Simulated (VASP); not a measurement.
# Settings for BH₃: molecular dynamics at constant energy

BH₃, molecule in box, 4 atoms in the cell. PBE, molecular dynamics; PAW potentials B, H (PBE set). VASP 6.6.1.

Wanted: spread of the conserved energy within 0.5 meV/atom.

Ensemble: NVE; Starting temperature (K): 600; Hydrogen mass (amu): natural.

POSCAR:
```
BH3
1.0
   11.0000000000      0.0000000000      0.0000000000
    0.0000000000     11.0000000000      0.0000000000
    0.0000000000      0.0000000000     11.0000000000
B H
1 3
Direct
    0.4880000000      0.5199409100      0.5052681800
    0.5760272700      0.5560136400      0.5574409100
    0.4616272700      0.4147863600      0.5096409100
    0.4263363600      0.5890318200      0.4487409100
```

## Time step (fs)

| Time step (fs) | Spread of the conserved energy (meV/atom) |
|---|---|
| 3 | 16.80 |
| 2 | 3.89 |
| 1.5 | 2.17 |
| 1 | 0.93 |
| 0.75 | 0.53 |
| 0.5 | 0.24 |
| 0.25 (reference) | 0.06 |

Chosen: 0.5, the loosest value from which every tighter one stays within the tolerance.

## All choices together

| Input | Spread of the conserved energy (meV/atom) |
|---|---|
| chosen settings | 0.24 |
| reference settings throughout | 0.06 |

The tolerance is met.

## The input

INCAR:
```
SYSTEM = BH3
GGA = PE ; PREC = Normal
ENCUT = 320 ; EDIFF = 1E-6
NELMIN = 4 ; NELM = 60
ALGO = Normal ; LREAL = Auto
LASPH = .True. ; ISMEAR = 0
SIGMA = 0.05 ; ISYM = 0
LWAVE = .False. ; LCHARG = .False.
IBRION = 0 ; NSW = 80
POTIM = 0.5 ; TEBEG = 600
MDALGO = 1 ; ANDERSEN_PROB = 0.0
ISIF = 0 ; RANDOM_SEED = 109041 0 0
NCORE = 4
```

KPOINTS:
```
k-points
0
Gamma
  1 1 1
```

Commands:
```
cat potpaw_PBE.64/B/POTCAR potpaw_PBE.64/H/POTCAR > POTCAR
mpirun -np 4 vasp_gam > vasp.out
```

Limits: 40 fs of 4 atoms are too short for converged averages; so short a run can't show a slow drift of the energy.

The chosen input took VASP 6.6.1 84 s on 4 cores (Intel Xeon Platinum 8488C (Sapphire Rapids)), a shared host.

## An input that fails: time step far too long

It ends without the result that was asked for.

Changes against the starting input:
```
- NSW = 80
- POTIM = 0.5
+ NSW = 20
+ POTIM = 5
```
